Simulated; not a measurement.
# Equation of state of iron, dhcp

The calculation used DFT, revPBE, plane waves (420 eV) with PAW, scalar-relativistic. (PAW data from PBE, frozen cores regenerated.)

The cell is scaled uniformly from the relaxed one, with fractional coordinates and shape fixed. Energies are extrapolated to zero smearing, pressures are those at the given smearing. Magnetic state: spin not included. It is not the lowest magnetic state of this structure.

| V (Å³/atom) | E − E₀ (meV/atom) | P (GPa) |
| --- | --- | --- |
| 9.169 | 156.5 | 46.45 |
| 9.586 | 62.9 | 27.38 |
| 10.003 | 13.7 | 12.16 |
| 10.419 | 0.0 | 0.00 |
| 10.836 | 14.7 | -9.70 |
| 11.253 | 52.0 | -17.43 |
| 11.670 | 107.3 | -23.57 |

Question: Fit a third-order Birch-Murnaghan equation.

Answer: V₀ = 10.40 Å³/atom, B₀ = 274 GPa, B₀′ = 4.6.

Run times: 7 timed runs behind this (revPBE equation of state; inputs of 4 atoms) took 3.4 to 7.1 s of wall time each (median 4.8 s), on 2 threads of Arm Neoverse V2. The hosts were shared, so the times are rough. The program was a development build.
